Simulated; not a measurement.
**Notes on HfC**

```
Hf C
1.0
     3.18099    0.00000    0.00000
     0.01654   -4.44600    0.00000
     0.00000    0.00000   17.04322
Hf C
1 1
Direct
  0.76733 0.24112 0.49873
  0.77241 0.75007 0.50127
```

Method: r2SCAN, dipole correction along c with an applied field of -0.228 V/Å, no spin polarisation; PAW, plane waves to 500 eV, 6×4×1 Γ-centred mesh, fermi-dirac occupations (width 0.1441 eV), atoms fixed.

**Question.** What do density and ELF say about some of the short contacts?

**Answer.** Hf–C at 2.18 Å: least valence density 0.70 e/Å³ and ELF 0.39 there. Both are smooth PAW fields, read partly inside the augmentation spheres.

**Question.** How is the charge shared?

**Answer.** Bader charges in e: Hf +1.28, C -1.28. In the mean Hf gives up most and C takes most.

**Question.** Metal or insulator?

**Answer.** It is a metal, with about 1.7 states/eV a cell as the mean within 0.25 eV of the Fermi level, mostly Hf d (51 %) and C p (46 %).

**Question.** Which atom feels the largest force, and which way?

**Answer.** The largest is on Hf1 (and as large on other atoms): 0.35 eV/Å, components (-0.05, -0.34, 0.02). It makes 170° with the line to a nearest neighbour, C2 at 2.18 Å, pointing away from it.

Origin: a slab in vacuum, so it need not be a known compound. Caveats: the exchange-correlation potential is rough where the density is thin; many states at the Fermi level without spin polarisation, so a magnetic state may lie lower; the k mesh is coarse if the cell is a metal; stress is the mean over slab and vacuum.

Run time: the run behind this (2 atoms in its input) took 28 s of wall time on 2 threads (processor not recorded). The program was a development build.
